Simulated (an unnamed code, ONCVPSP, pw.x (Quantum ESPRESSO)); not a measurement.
**Equation-of-state test of one ONCV potential (B)**

ONCVPSP 4.0.1.1 (patched build) input, shortened (lines: element, Z, core and valence counts, functional; n l f; lmax; l rc ep ncon nbas qcut; lloc lpopt rc5 dvloc0; l nproj debl; icmod fcfact rcfact), PBE, scalar-relativistic:

```
  B 5.00    1    2        4      upf
    1    0    2.00
    2    0    2.00
    2    1    1.00
    2
    0    1.70    0.00    4    7    3.30
    1    4.00    0.00    4    7    4.10
    2    3.70    0.02    4    9    2.40
    4    5    1.15    4.00
    0    2    3.20
    1    3    3.90
    2    2    3.70
    0    0.00    0.00
```

Atomic tests: cutoffs needed: 17 Ha and 39 Ha (the cutoffs (Ha) at which the residual kinetic energy of the hardest occupied pseudo-wave falls to 1 and 0.1 mHa per electron); ghost test: no bound ghost flagged; GHOST(+) flagged for d at 87.8 eV, p at 104.5 eV, p at 221.6 eV; largest excitation error: +588 meV (all-electron minus pseudo) for 2s1 2p0, out of 4 test configurations.

Crystal test: bcc B in pw.x 7.5, no spin, 18³ k-points, Fermi–Dirac smearing 0.01 Ry, cutoffs 90/360 Ry. The reference is all-electron LAPW (unnamed code) with the same functional, mesh and smearing; V0 and B0 come from Birch–Murnaghan fits to the pressures at five volumes. Errors are pseudo minus all-electron; Δ is the rms difference of the E(V) curves that follow from these fits, minima aligned, over ±6 % about the mean V0. Mesh and smearing are coarse, so the numbers serve the comparison and aren't converged zero-temperature values; the lattice is a test structure that the element need not adopt.

```tsv
V (Å³/atom)	P all-electron (GPa)	P pseudo (GPa)
5.869	11.78	1089.76
6.024	4.93	1023.51
6.178	-1.02	969.97
6.332	-6.17	920.52
6.487	-10.61	843.03
```

All-electron: a0 = 2.308 Å (V0 = 6.15 Å³/atom), B0 = 225.7 GPa.

Pseudopotential: converged, but broken (pressure over 100 GPa off). The pressure does not cross zero within the volumes sampled, so no fit is given. The largest radius (4.00 bohr) exceeds half the bond length (1.89 bohr), so the spheres overlap, which is one possible source of error among others. A pressure error of this size marks a broken potential; the numbers have no physical meaning.

Problem. At the middle volume, how do free energy and pressure move when the wave cutoff is lowered (ecutrho kept at four times it)?

Solution.

| cutoff (Ry) | shift of F (meV/atom) | shift of P (GPa) |
| --- | --- | --- |
| 40 | +110.1 | -1.59 |
| 54 | +29.0 | +0.07 |
| 72 | +10.7 | -0.44 |

The run at the middle volume (195 k-points, 6 iterations) took about 6.1 s on one core of a shared host (AMD EPYC 9R45 96-Core Processor, 96 threads, 376 GiB, load 27).
